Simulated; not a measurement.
The calculation used DFT PBE, scalar-relativistic, plane waves, PAW. Settings: cutoff 420 eV, Γ-centred meshes spaced at most about 0.3 Å⁻¹, and about 0.25 Å⁻¹ or finer for metals (2π included), Gaussian smearing. No spin polarisation.

Each guess is relaxed in cell and atoms at zero pressure, on a coarse mesh first where it starts far from rest and then on a converged one. The steps can't lower the symmetry of the start, but it can rise. Energies are static (0 K, no zero-point motion).

Two unrelaxed guesses for In₅O:

A.

Space group P6/mmm (No. 191). a = 4.647 Å, b = 4.647 Å, c = 7.847 Å, α = 90.00°, β = 90.00°, γ = 120.00°
```
atom  site  symmetry       x       y       z
  In    1b     6/mmm  0.0000  0.0000  0.5000
  In    4h       3m. 0.3333  0.6667  0.2785
   O    1a     6/mmm  0.0000  0.0000  0.0000
```

B.

Space group F-43m (No. 216). a = 7.754 Å, b = 7.754 Å, c = 7.754 Å, α = 90.00°, β = 90.00°, γ = 90.00°
| atom | site | symmetry | x | y | z |
| --- | --- | --- | --- | --- | --- |
| In | 16e | .3m | 0.6250 | 0.1250 | 0.8750 |
| In | 4d | -43m | 0.2500 | 0.2500 | 0.7500 |
| O | 4a | -43m | 0.0000 | 0.0000 | 0.0000 |

Problem. Where do they end, and which end is lower?

Solution. A ends lower, by 196 meV/atom. A: P6/mmm at 24.5 Å³/atom → P6/mmm at 24.2 Å³/atom; B: F-43m at 19.4 Å³/atom → F-43m at 26.3 Å³/atom. Counting In atoms around O (those within 1.25 times the shortest such distance or 1.15 times the sum of covalent radii, 1.27 where that leaves under three; a plus sign parts nearer from farther groups; the shortest distance is added where it exceeds 1.18 times the sum of covalent radii), the end of A has O 2+12 from 3.0 Å and the end of B has O 16 from 3.6 Å. End of A. Conventional cell: a = 5.303 Å, c = 5.965 Å. In on a site of symmetry 6/mmm has 2 O at 2.98 Å and 12 In at 3.43 Å; In on a site of symmetry 3m has 1 In at 2.89 Å, 4 In at 3.06–3.08 Å, 3 O at 3.39 Å and 3 In at 3.43 Å; O is surrounded by 2 In at 2.98 Å and 12 In at 3.39 Å (long against covalent radii, as for large ions). End of B. Conventional cell: a = 8.583 Å. In on a site of symmetry 3m is surrounded by 6 In at 3.02–3.04 Å, 3 O at 3.56 Å and 3 In at 3.56 Å; around In on a site of symmetry -43m lie 12 In at 3.56 Å and 4 O at 3.72 Å; O is surrounded by 16 In at 3.56–3.72 Å (long against covalent radii, as for large ions).

Ends held by symmetry can be saddle points. Neither end is the lowest form computed: that has space group R-3m (No. 166) and lies 213 meV/atom below the better end. Even the lowest of the cells shown lies +0.13 eV/atom against the elements. O stands nearly free of neighbours here, and without spin polarisation the energy of such atoms comes out too high. Some candidate types were left out of the draw beforehand, so a known form may be missing.
